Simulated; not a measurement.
**B2RuN3 under compression: one row to predict**

The structure comes from a proposed guess, relaxed at this level; another structure or a mixture of phases may lie lower.

These are results of an electronic-structure code, DFT PBE, scalar-relativistic, plane waves, PAW, not measurements. The final run on the 6-atom cell used 420 eV, a Γ-centred 12×12×4 mesh, 0.10 eV smearing and no spin polarisation.

```cif
data_structure
_symmetry_space_group_name_H-M 'P3m1'
_symmetry_Int_Tables_number 156
_cell_length_a 2.6462
_cell_length_b 2.6462
_cell_length_c 7.4730
_cell_angle_alpha 90.000
_cell_angle_beta 90.000
_cell_angle_gamma 120.000
_cell_volume 45.32
loop_
_atom_site_label
_atom_site_type_symbol
_atom_site_symmetry_multiplicity
_atom_site_Wyckoff_symbol
_atom_site_fract_x
_atom_site_fract_y
_atom_site_fract_z
_atom_site_occupancy
B1 B 1 c 0.66667 0.33333 0.61207 1
B2 B 1 b 0.33333 0.66667 0.32968 1
Ru1 Ru 1 a 0.00000 0.00000 0.98396 1
N1 N 1 c 0.66667 0.33333 0.81875 1
N2 N 1 b 0.33333 0.66667 0.54670 1
N3 N 1 a 0.00000 0.00000 0.26884 1
```

The cell was set to several volumes, with shape and atoms relaxed at each where symmetry leaves them free. Pressure is positive in compression, and energies count from the lowest row. No row has a gap on its mesh.

```
row  V (Å³/atom)  P (GPa)  ΔE (meV/atom)
  1        6.647    56.25          142.6
  2        6.873    38.75           75.8
  3        7.100        ?              ?
  4        7.327    10.96            7.5
  5        7.553    -0.01            0.0
  6        7.780    -9.39            6.8
  7        8.006   -17.40           25.9
  8        8.308   -26.24           67.4
```

**Question.** Find B = −V·ΔP/ΔV from rows 4 and 6 and from rows 1 and 2, and from the two its slope B′ and its value B0 at zero pressure.

**Answer.** Rows 4 and 6 give −(7.327 + 7.780)/2 × (-9.39 − (10.96))/(7.780 − 7.327) = 339.3 GPa at a mean pressure of 0.79 GPa. Rows 1 and 2 give −(6.647 + 6.873)/2 × (38.75 − (56.25))/(6.873 − 6.647) = 523.5 GPa at a mean pressure of 47.50 GPa. So B′ = (523.5 − 339.3)/(47.50 − (0.79)) = 3.94 and B0 = 339.3 − 3.94 × (0.79) = 336.2 GPa. A third-order Birch–Murnaghan fit to all the energies gives B0 = 337.2 GPa and B′ = 4.2.

**Question.** Estimate the pressure and energy of row 3.

**Answer.** From row 5, V0 = 7.553 × (1 + (-0.01)/336.2) = 7.553 Å³/atom. Murnaghan's form P = (B0/B′)·[(V0/V)^B′ − 1] gives (336.2/3.94) × [(7.553/7.100)^3.94 − 1] = 23.55 GPa; the computed pressure is 23.78 GPa, so the estimate is off by -0.23 GPa. The work of compression from row 4, with the mean of the two pressures, gives ΔE = 7.5 + (23.55 + 10.96)/2 × (7.327 − 7.100)/160.2 × 1000 = 31.9 meV/atom (1 eV/Å³ = 160.2 GPa); the computed value is 31.9 meV/atom.

All volumes keep the k mesh of the relaxed cell. A later test with randomly moved atoms came back to the same energy, though modes that don't fit the test's cell weren't probed.

Wall time of the runs with 6 atoms in the input, where recorded: PBE fixed-volume relaxation (7 runs), 33 to 47 s each; PBE cell relaxation (2 runs), 42 to 44 s each. They ran on one thread of Arm Neoverse V2. Launch command: `dft run input.yaml --threads 1 --pin off --max-ram 2560MiB --backend cpu --events-out ev --progress --plain --runs-dir out`. This isn't a like-for-like benchmark. The hosts were shared, so the times are rough. The program was a development build.
